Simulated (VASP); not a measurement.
# A VASP 6.6.1 single-point calculation on MgSe

INCAR

```
LASPH = .TRUE.
SIGMA = 0.5
IBRION = -1
PREC = Accurate
GGA = PE
LREAL = .TRUE.
NELM = 120
NBANDS = 11
ENCUT = 300
NSW = 0
ISMEAR = 2
ISIF = 2
LCHARG = .FALSE.
EDIFF = 1E-7
LWAVE = .FALSE.
```

KPOINTS

```
KPOINTS created by Atomic Simulation Environment
0
Gamma
8 8 8
0 0 0
```

POSCAR

```
Mg Se
 1.0000000000000000
     0.0000000000000000    3.0627477308000000    3.0627477308000000
     3.0627477308000000    0.0000000000000000    3.0627477308000000
     3.0627477308000000    3.0627477308000000    0.0000000000000000
 Mg  Se
   1   1
Cartesian
  0.0000000000000000  0.0000000000000000  0.0000000000000000
  1.5313738654000000  1.5313738654000000  1.5313738654000000
```

The recommended PBE PAW datasets give the neutral cell 8 valence electrons.

Command

```
mpirun -np 1 vasp_std
```

OSZICAR

```
N       E                     dE             d eps       ncg     rms          rms(c)
DAV:   1     0.165958681998E+02    0.16596E+02   -0.22902E+03   646   0.346E+02
DAV:   2    -0.667464605643E+01   -0.23271E+02   -0.22656E+02   770   0.780E+01
DAV:   3    -0.786122123187E+01   -0.11866E+01   -0.11852E+01   752   0.192E+01
DAV:   4    -0.786813878078E+01   -0.69175E-02   -0.69171E-02   731   0.182E+00
DAV:   5    -0.786819888055E+01   -0.60100E-04   -0.60099E-04   793   0.164E-01    0.289E+00
DAV:   6    -0.752207084029E+01    0.34613E+00   -0.77627E-01   680   0.299E+00    0.171E+00
DAV:   7    -0.748845866247E+01    0.33612E-01   -0.25776E-01   731   0.187E+00    0.976E-01
DAV:   8    -0.749427326347E+01   -0.58146E-02   -0.16561E-02   707   0.641E-01    0.368E-01
DAV:   9    -0.749395636395E+01    0.31690E-03   -0.63939E-04   752   0.113E-01    0.207E-01
DAV:  10    -0.749408385922E+01   -0.12750E-03   -0.75083E-04   701   0.110E-01    0.286E-02
DAV:  11    -0.749410174129E+01   -0.17882E-04   -0.72757E-05   743   0.326E-02    0.336E-02
DAV:  12    -0.749410340330E+01   -0.16620E-05   -0.12813E-05   776   0.143E-02    0.323E-03
DAV:  13    -0.749410349205E+01   -0.88756E-07   -0.28944E-07   731   0.254E-03
   1 F= -.74941035E+01 E0= -.75001830E+01  d E =0.243182E-01
```

From OUTCAR

```
k-points           NKPTS =     29   k-points in BZ     NKDIM =     29   number of bands    NBANDS=     11

   NELECT =       8.0000    total number of electrons

   dimension x,y,z NGX =    24 NGY =   24 NGZ =   24
   dimension x,y,z NGXF=    48 NGYF=   48 NGZF=   48

  energy-cutoff  :      300.00
  volume of cell :       57.46
      direct lattice vectors                 reciprocal lattice vectors
     0.000000000  3.062747731  3.062747731    -0.163252100  0.163252100  0.163252100
     3.062747731  0.000000000  3.062747731     0.163252100 -0.163252100  0.163252100
     3.062747731  3.062747731  0.000000000     0.163252100  0.163252100 -0.163252100

 k-points in reciprocal lattice and weights: KPOINTS created by Atomic Simulation Env
   0.00000000  0.00000000  0.00000000       0.002
   0.12500000  0.00000000  0.00000000       0.016
   0.25000000  0.00000000  0.00000000       0.016
   0.37500000  0.00000000  0.00000000       0.016
   0.50000000  0.00000000  0.00000000       0.008
   0.12500000  0.12500000  0.00000000       0.012
   0.25000000  0.12500000  0.00000000       0.047
   0.37500000  0.12500000  0.00000000       0.047
   ...

 E-fermi :   0.2266

 k-point     1 :       0.0000    0.0000    0.0000
  band No.  band energies     occupation
      1     -11.1722      2.00000
      2       0.1709      1.23350
      3       0.1709      1.23350
      4       0.1709      1.23350
      5       2.4428      0.00000
      6       7.0602      0.00000
      7       7.0602      0.00000
      8       7.0602      0.00000
      9      10.2408      0.00000
     10      10.2408      0.00000
     11      11.2401      0.00000

 k-point     2 :       0.1250    0.0000    0.0000
  band No.  band energies     occupation
      1     -11.1126      2.00000
      2      -0.5496      2.01474
      3       0.1164      1.44894
      4       0.1164      1.44894
      5       3.1553      0.00000
      6       6.8701      0.00000
      7       7.2193      0.00000
      8       7.2193      0.00000
      9       9.7388      0.00000
     10       9.7388      0.00000
     11      11.4755      0.00000

 k-point     3 :       0.2500    0.0000    0.0000
  band No.  band energies     occupation
      1     -10.9611      2.00000
      2      -1.6376      1.99999
      3      -0.0060      1.83650
      4      -0.0060      1.83650
      5       3.9718      0.00000
      6       6.9808      0.00000
      7       7.3284      0.00000
      8       7.3284      0.00000
      9       9.6875      0.00000
     10       9.6875      0.00000
     11      10.7248      0.00000

 k-point     4 :       0.3750    0.0000    0.0000
  band No.  band energies     occupation
      1     -10.7970      2.00000
      2      -2.4397      2.00000
      3      -0.1179      2.03590
      4      -0.1179      2.03590
      5       4.1321      0.00000
      6       7.1009      0.00000
      7       7.1009      0.00000
      8       7.6854      0.00000
      9      10.6187      0.00000
     10      10.8044      0.00000
     11      10.8044      0.00000

 k-point     5 :       0.5000    0.0000    0.0000
  band No.  band energies     occupation
      1     -10.7247      2.00000
      2      -2.7335      2.00000
      3      -0.1616      2.07506
      4      -0.1616      2.07506
      5       4.1051      0.00000
      6       6.9715      0.00000
      7       6.9715      0.00000
      8       7.9935      0.00000
      9      11.1569      0.00000
     10      12.5510      0.00000
     11      12.5511      0.00000

 ...

  Total       -0.8882352     -0.8882352     -0.8882352     -0.0000000     -0.0000000      0.0000000
  in kB      -24.7670858    -24.7670858    -24.7670858     -0.0000000     -0.0000000      0.0000000
  external PRESSURE =     -24.7670858 kB  Pullay stress =       0.0000000 kB

 POSITION                                       TOTAL-FORCE (eV/Angst)
 -----------------------------------------------------------------------------------
      0.00000      0.00000      0.00000        -0.000000     -0.000000      0.000000
      1.53137      1.53137      1.53137         0.000000      0.000000      0.000000
 -----------------------------------------------------------------------------------
    total drift:                               -0.000003     -0.000003     -0.000003

  FREE ENERGIE OF THE ION-ELECTRON SYSTEM (eV)
  ---------------------------------------------------
  free  energy   TOTEN  =        -7.4941034921 eV

  energy  without entropy=       -7.5184216805  energy(sigma->0) =       -7.50018304
```

It converged. Results: gap between bands v and c on the k mesh 2.27 eV; least direct gap on the k mesh 2.27 eV; pressure -2.5 GPa. Band v is the last that the valence electrons fill when counted band by band, and c is the next.

These settings aren't sound, so the numbers aren't properties of the crystal.

On sound settings PBE gives a gap of 2.27 eV on its mesh and a pressure of -2.6 GPa for the intended cell.

The run took about 6.6 s on one core of a shared host (Intel Xeon Platinum 8488C) and held 0.13 GiB at most.
